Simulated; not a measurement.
A trial cell of CoSb₂O₄, before relaxation:

```xyz
7
Lattice="4.7417 0.0000 0.0000 0.0000 4.7417 0.0000 0.0000 0.0000 4.9419" Properties=species:S:1:pos:R:3 pbc="T T T"
Co    0.0000    0.0000    2.4710
Sb    0.0000    2.3708    0.0000
Sb    2.3708    0.0000    0.0000
O     1.5823    1.5823    2.4710
O     3.1594    3.1594    2.4710
O     3.1594    1.5823    2.4710
O     1.5823    3.1594    2.4710
```

All numbers below come from DFT PBE, scalar-relativistic, plane waves, PAW. Cutoff 420 eV, Gaussian smearing, Γ-centred meshes. Cell and atoms relax first on a coarse mesh, the cell is then made exact in the group found at 0.06 to 0.08 Å, and last on a converged mesh; the steps can't lower the symmetry of their start. Collinear spin, starting moments Co 3.0 μB.

A guess keeps its type if space group and coordination stay and the shape of the cell changes little (axis ratios within about 15 %, angles within 6°); the volume may change.

**Question.** Does it keep its structure type, or change into something else?

**Answer.** It doesn't keep its type. The symmetry stays P4/mmm (No. 123). The volume per atom shrinks by 14.9 %, from 15.9 to 13.5 Å³. The shortest distance goes from 1.58 Å (O–O) to 1.86 Å (Co–O). The ratio c/a of the conventional cell changes by a factor of 0.54. Counting neighbours within 15 % of an atom's shortest distance, the start has Co 4, O 2, Sb 16 and the end Co 4, O 1, Sb 8. In detail, at the end Co is surrounded by 4 O at 1.86 Å; Sb has 8 O at 2.50 Å; O has 1 Co at 1.86 Å and 4 Sb at 2.50 Å.

Space group P4/mmm (No. 123). a = 5.523 Å, b = 5.523 Å, c = 3.102 Å, α = 90.00°, β = 90.00°, γ = 90.00°
```json
{"atom": "Co", "site": "1b", "symmetry": "4/mmm", "x": "0.0000", "y": "0.0000", "z": "0.5000"}
{"atom": "Sb", "site": "2f", "symmetry": "mmm.", "x": "0.0000", "y": "0.5000", "z": "0.0000"}
{"atom": "O", "site": "4k", "symmetry": "m.2m", "x": "0.2377", "y": "0.2377", "z": "0.5000"}
```

Energies over the elements count from the elements' standard structures at the same level (O₂ as a molecule), with no fitted energy shifts.

**Question.** At what energy does it end?

**Answer.** −0.73 eV/atom.

The last run used collinear spin, a 6×6×10 mesh (in the run's order of axes) for its 7-atom cell and Gaussian smearing of 0.10 eV. These runs have no spin–orbit coupling, which can matter for Sb. No Hubbard U is applied to the open shell of Co. Another magnetic order may lie lower. A structure relaxed within its symmetry needn't be a true minimum. Another cell of the same search, in Fmmm, lies 94 meV/atom lower, so this cell isn't the stable form at this level.

Time and hardware: 3 of the runs behind this (PBE cell relaxation; inputs of 7 atoms) took 1.7 to 8.4 min of wall time each, on one thread of Arm Neoverse V1. Launch command: `dft run input.yaml --threads 1 --pin off --max-ram 2560MiB --backend cpu --events-out ev --progress --plain --runs-dir out`. The hosts were shared, and the program was a development build.
